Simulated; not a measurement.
# Replacing As in LaAs

Computed with an electronic-structure code (plane waves, PAW, 420 eV cutoff): PBE, scalar-relativistic, spin polarisation where moments were expected, Gaussian smearing of 0.05 eV.

LaAs was relaxed to zero pressure in the rocksalt structure.

The structure is cubic, space group Fm-3m (No. 225). Conventional cell: a = 6.195 Å, b = 6.195 Å, c = 6.195 Å, α = 90.00°, β = 90.00°, γ = 90.00°. La (site symmetry m-3m) has 6 As at 3.10 Å as nearest neighbours. As (site symmetry m-3m) has 6 La at 3.10 Å as nearest neighbours. Neighbours are those within 15 % of a site's shortest distance, so a longer bond may be listed from one end only.

Results for LaAs: a (Å) 6.195, V (Å³/atom) 29.72, shortest unlike bond (Å) 3.10, gap (eV) semimetal (overlap 0.2), B0 (GPa) 65, E_f (eV/atom) -1.57.

Problem. All As is replaced by Sb and the cell relaxed again in the same space group. What comes out?

Solution. LaSb: a (Å) 6.549, V (Å³/atom) 35.11, shortest unlike bond (Å) 3.27, gap (eV) semimetal (overlap 0.4), B0 (GPa) 52, E_f (eV/atom) -1.28.

The volume changes by +18.1 %, or +5.7 % in mean length, and the shortest unlike bond by 0.17 Å. The bulk modulus goes from 64.9 to 52.0 GPa, as V^−1.3: with like bonding the larger cell is the softer. The formation energy moves by 0.29 eV/atom, so LaAs is the more strongly bound against its own elements. For As, Sb the 3 valence electrons of La just fill the anion's shell; these members are semimetals at this level, the bands touching or overlapping.

The heavy elements are treated without spin–orbit coupling. Semimetal marks a closed-shell electron count whose filled and empty bands touch or overlap (in eV, over the k-mesh); semilocal functionals overstate such overlaps, so the smaller ones may in fact be gaps. E_f is the formation energy from the elements run alike, at 0 K, without zero-point energy or dispersion between the molecules, chains or layers of the solid elements; it is good to about 0.01 eV/atom as a calculation.

All runs used the PAW datasets of the set soft_2.

Cost: 16 of the runs behind this (PBE single point; inputs of 2 atoms) took 0.96 to 20 s of wall time each (median 3.2 s), on 2 threads of Arm Neoverse N1 or Intel Xeon Platinum 8488C (Sapphire Rapids). Launch command: `dft run input.yaml --threads 2 --pin off --max-ram 3072MiB --backend cpu --events-out ev --progress --plain --runs-dir out`. The hosts were shared, and the program was a development build.
